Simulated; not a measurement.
A 12-atom cell of Zr3SnO8 built on tetragonal HfO2 (relaxed group Pmm2): a single-point calculation (PBE+SOC). The cell was relaxed beforehand with r2SCAN.

Input (YAML):
```yaml
crystal:
  lattice:
    - [3.5762278454, 0.0, 0.0]
    - [0.0, 7.2187237959, 0.0]
    - [0.0, 0.0, 5.29259767]
  atoms:
    - { symbol: Zr, position: [0.5, 0.0, 0.5058387834] }
    - { symbol: Zr, position: [0.0, 0.7519185708, 0.000904242] }
    - { symbol: O, position: [0.5, 0.7468940134, 0.3121283374] }
    - { symbol: O, position: [0.0, 0.0, 0.1996266111] }
    - { symbol: O, position: [0.0, 0.0, 0.6975412174] }
    - { symbol: O, position: [0.5, 0.7545435811, 0.8109207425] }
    - { symbol: Sn, position: [0.5, 0.5, 0.4918620736] }
    - { symbol: Zr, position: [0.0, 0.2480814292, 0.000904242] }
    - { symbol: O, position: [0.5, 0.2531059866, 0.3121283374] }
    - { symbol: O, position: [0.0, 0.5, 0.1771426822] }
    - { symbol: O, position: [0.0, 0.5, 0.6800819886] }
    - { symbol: O, position: [0.5, 0.2454564189, 0.8109207425] }
kpoints:
  mp_grid: { grid: [8, 4, 6] }
  band_path:
    path:
      - [0.0, 0.0, 0.0]
      - [0.5, 0.0, 0.0]
      - [0.5, 0.5, 0.0]
      - [0.0, 0.5, 0.0]
      - [0.0, 0.0, 0.5]
      - [0.5, 0.0, 0.5]
      - [0.5, 0.5, 0.5]
      - [0.0, 0.5, 0.5]
      - [0.385417, -0.5, 0.0]
    npoints: 1
hamiltonian:
  xc: pbe
scf:
  occupations: { method: fixed }
  n_extra_bands: 14
magnetization:
  noncollinear: true
  spin_orbit: true
output:
  forces: true
  stress: true
  eigenvalues: true
```

It took 19 s on 1 × NVIDIA H100 80GB HBM3 with 2 threads of AMD EPYC 7R13 Processor (Zen 3) (shared host), load about 1.5 per core; peak host memory 1.4 GiB.

Q: What will the output look like, and what does it show?

A: Output, abridged:
```
scf.n_extra_bands = 14 over 98 filled bands (N_el = 98.0): the run solves 112 bands
Pseudopotential: Zr, paw_fr, valence charge 12, recommended cutoff 420 eV (normal)
Pseudopotential: O, paw_fr, valence charge 6, recommended cutoff 420 eV (normal)
Pseudopotential: Sn, paw_fr, valence charge 14, recommended cutoff 420 eV (normal)
Functional definition: PBE
Crystal: 12 atoms, lattice volume = 136.633 Å³
Basis set: ecut = 420 eV, 2647 PW (Γ)
Symmetry: 4 space group operations + 4 with time reversal
Magnetic group: BNS 25.58 (UNI 156)
k-points: 60 of 192 (time reversal used)
SCF iter   1: HF=-23136.870166 eV  Δρ=6.83e-2  dr2=8.56e0
SCF iter   2: HF=-23135.671690 eV  Δρ=4.67e-2  dr2=3.84e0
SCF iter   3: HF=-23134.904143 eV  Δρ=1.49e-2  dr2=3.74e-1
SCF iter   4: HF=-23134.881553 eV  Δρ=5.49e-3  dr2=3.58e-2
SCF iter   5: HF=-23134.896496 eV  Δρ=3.11e-3  dr2=1.18e-2
SCF iter   6: HF=-23134.896502 eV  Δρ=9.10e-4  dr2=1.16e-3
SCF iter   7: HF=-23134.897018 eV  Δρ=3.46e-4  dr2=1.73e-4
SCF iter   8: HF=-23134.897045 eV  Δρ=1.88e-4  dr2=4.06e-5
SCF iter   9: HF=-23134.897265 eV  Δρ=4.09e-5  dr2=1.59e-6
SCF iter  10: HF=-23134.897267 eV  Δρ=1.52e-5  dr2=2.38e-7
SCF iter  11: HF=-23134.897267 eV  Δρ=8.50e-6  dr2=8.25e-8
SCF 1 converged in 11 iterations: F = -23134.897267 eV  dr2 = 8.25e-8
NSCF: frozen V_eff on 9 k-points
Free energy (F): -23134.897267 eV
Fermi energy:    10.732631 eV
--- Per-component energies (eV) ---
  E_band       = -260.726782
  E_kinetic    = 2604.299183
  E_local      = -4848.710382
  E_nonlocal   = 582.150945
  E_hartree    = 1863.129879
  E_xc         = -1463.311229
  E_vxc        = -1430.065377
  E_paw        = -14275.306466
  E_vpaw       = -894.677181
  E_ewald      = -7597.169278
--- Forces (eV/Å), atoms counted from 1 ---
  atom   1  Zr      0.00000      0.00000      0.00405
  atom   2  Zr      0.00000      0.00670      0.00408
  atom   3  O       0.00000      0.21988    -0.14059
  atom   4  O       0.00000      0.00000      0.02638
  atom   5  O       0.00000      0.00000      0.02358
  atom   6  O       0.00000      0.03223      0.00218
  atom   7  Sn      0.00000      0.00000      0.00721
  atom   8  Zr      0.00000    -0.00670      0.00408
  atom   9  O       0.00000    -0.21988    -0.14059
  atom  10  O       0.00000      0.00000    -0.08262
  atom  11  O       0.00000      0.00000      0.29002
  atom  12  O       0.00000    -0.03223      0.00218
--- Stress (GPa, compression-positive) ---
        4.978708       0.000000       0.000000
        0.000000       5.010930       0.000000
        0.000000       0.000000       4.810249
  P = ⅓ Tr σ = 4.9333 GPa (49.333 kbar)
--- Band table (eV; the first three rows and the last of 60) ---
  k-point 0: bands = […, 10.5320, 10.5320, 10.5841, 10.5841, 10.6435, 10.6435, 10.6654, 10.6654, 13.6307, 13.6307, 15.2119, 15.2119, 15.4187, 15.4187, …]
  k-point 1: bands = […, 10.3424, 10.3424, 10.3755, 10.3755, 10.6550, 10.6550, 10.6702, 10.6702, 13.8690, 13.8690, 15.2377, 15.2377, 15.4277, 15.4277, …]
  k-point 2: bands = […, 9.9240, 9.9240, 10.1012, 10.1012, 10.6843, 10.6843, 10.6989, 10.6989, 14.3144, 14.3144, 15.3200, 15.3200, 15.4496, 15.4496, …]
  k-point 59: bands = […, 10.0507, 10.0507, 10.0560, 10.0560, 10.1498, 10.1498, 10.1910, 10.1910, 15.5904, 15.5904, 15.7011, 15.7011, 15.8565, 15.8565, …]
```
Only the leading digits can be foreseen; the rest is this run's record.

The rows of the band table are 0: (0, 0, 0) = Γ, 1: (0, 0, 1/6), 2: (0, 0, 1/3), 59: (-1/2, -1/2, -1/2) = R.

With PBE+SOC the valence top lies at S–Y (0.23 of the way from S) and the conduction bottom at Γ, 2.90 eV higher; the smallest vertical gap, at Γ, is 2.97 eV. The gap is the least over the mesh and the extra points. With the atoms held, the mean pressure is +4.93 GPa (compression positive). The largest force is 0.29 eV/Å.

These are computed values for a non-magnetic cell that may be hypothetical; none is a measurement.
